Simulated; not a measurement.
**FeN: relaxation**

Launch command:

```bash
dft run input.yaml --threads 2 --pin off --max-ram 4096MiB --backend cpu --events-out ev --progress --plain --runs-dir out
```

Input:

```yaml
crystal:
  lattice:
    - [4.22677454, 2.11338727, 2.11338727]
    - [2.11338727, 4.22677454, 2.11338727]
    - [2.11338727, 2.11338727, 4.22677454]
  atoms:
    - { symbol: Fe, position: [0.0, 0.0, 0.0], spin: 5.0 }
    - { symbol: Fe, position: [0.5, 0.5, 0.5], spin: -5.0 }
    - { symbol: "N", position: [0.25, 0.25, 0.25] }
    - { symbol: "N", position: [0.75, 0.75, 0.75] }
kpoints:
  mp_grid: { grid: [7, 7, 7], shift: [0, 0, 0] }
magnetization:
  spin_polarized: true
scf:
  occupations: { method: fermi_dirac, width: 0.0137 }
  lower_state_search: "off"
hamiltonian:
  pseudopotentials: { kind: paw }
  xc: r2scan
basis:
  ecutwfc: 500
  fft_grid_basis: typed
relax:
  max_steps: 40
  cell: { p_target: 0.0 }
  f_tol: 0.03
output:
  forces: true
  stress: true
  eigenvalues: true
  bader: true
  populations: true
  elf: true
  write_potential: true
  volumetric_format: npy
  dos:
    e_range: [-12, 8]
    de: 0.05
    projected: { site_lists: { Fe: [Fe], "N": ["N"] } }
checkpoint:
  read: saved_state
```

Origin of the cell: a known structure type with other elements, at an estimated volume, so it need not be a known compound.

The saved state is a converged single point of the same cell, with its larger moments on Fe1 up, Fe2 down.

Steps («new basis» is an SCF on plane waves selected anew at the same cell):

```tsv
step	ΔF (meV/atom)	max force component (eV/Å)	P (GPa)	volume (Å³)	SCF iterations	step was
1	0.0	0.000	-0.46	37.76	10	accepted
2	-1.5	0.000	-0.37	37.70	7	accepted
3	-1.8	0.000	-0.15	37.68	6	accepted
4	-1.8	0.000	-0.05	37.66	6	accepted
5	-1.8	0.000	0.00	37.65	7	accepted
6	-1.8	0.000	0.00	37.65	7	new basis
```

The starting structure.

Space group Fm-3m (No. 225); the run's cell has a = 5.177 Å, b = 5.177 Å, c = 5.177 Å, α = 33.56°, β = 33.56°, γ = 33.56°. Shortest distances: Fe–N 2.11 Å, N–N 2.99 Å, Fe–Fe 2.99 Å.

The relaxed structure.

Space group R-3m (No. 166); the run's cell has a = 5.223 Å, b = 5.223 Å, c = 5.223 Å, α = 33.02°, β = 33.02°, γ = 33.02°. Shortest distances: Fe–N 2.11 Å, N–N 2.97 Å, Fe–Fe 2.97 Å.

```yaml
crystal:
  lattice:
    - [4.24776, 2.14853, 2.14853]
    - [2.14853, 4.24776, 2.14853]
    - [2.14853, 2.14853, 4.24776]
  atoms:
    - { symbol: Fe, position: [0.00000, 0.00000, 0.00000] }
    - { symbol: Fe, position: [0.50000, 0.50000, 0.50000] }
    - { symbol: N, position: [0.25000, 0.25000, 0.25000] }
    - { symbol: N, position: [0.75000, 0.75000, 0.75000] }
```

- Free energy lowered by: 1.8 meV/atom
- Volume change: -0.27 %
- Final pressure: 0.00 GPa
- Relaxation steps listed: 6
- Formation energy (elements under the same functional, gases as molecules, uncorrected): 0.078 eV/atom
- Site moments at the end (small spheres, which read low): Fe1 +3.6, Fe2 -3.6 μB
- Total moment: 0.00 μB

Caveats: the k mesh is coarse if the cell is a metal; the relaxation held the start's symmetry, so the end may be a saddle point.

It ran for 46 s of wall time on 2 CPU thread(s) of a shared host, from a saved density.
